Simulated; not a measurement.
A crystal relaxed with r2SCAN in a plane-wave code has space group Fm-3m (No. 225) and a = 6.749 Å.

| atom | site | x | y | z |
| --- | --- | --- | --- | --- |
| Xx | 4a | 0.0000 | 0.0000 | 0.0000 |
| Rb | 8c | 0.2500 | 0.7500 | 0.7500 |

r2SCAN gives an indirect gap of 1.82 eV, from X to Γ; the least direct gap is 2.47 eV at Γ. With HSE06 the valence top lies at X and the conduction bottom at Γ, 2.68 eV higher; the smallest vertical gap, at Γ, is 3.36 eV. PBE gives an indirect gap of 1.49 eV, from X to Γ; the least direct gap is 2.15 eV at Γ. Meshes: r2SCAN 6×6×6, HSE06 4×4×4, PBE 6×6×6. r2SCAN's ε∞ is 3.2 in all directions.

Task: Which element is Xx?
A. Se
B. Te
C. O
D. S

Result: C. Xx is O: antifluorite Rb2O. O has 8 Rb at 2.92 Å; Rb has 4 O at 2.92 Å.

The values are computed, spin-unpolarised, and not measurements.

The meshes of the hybrids are coarse, so their gaps aren't converged to the digits shown.

Run times: 8 timed runs behind this (inputs of 3 atoms) needed 2.1 to 93 s of wall time each (median 10 s), on 2 threads (processor not recorded). For example: PBE band structure, 3.2 s; HSE06 single point, 43 s. This isn't a like-for-like benchmark. The program was a development build.
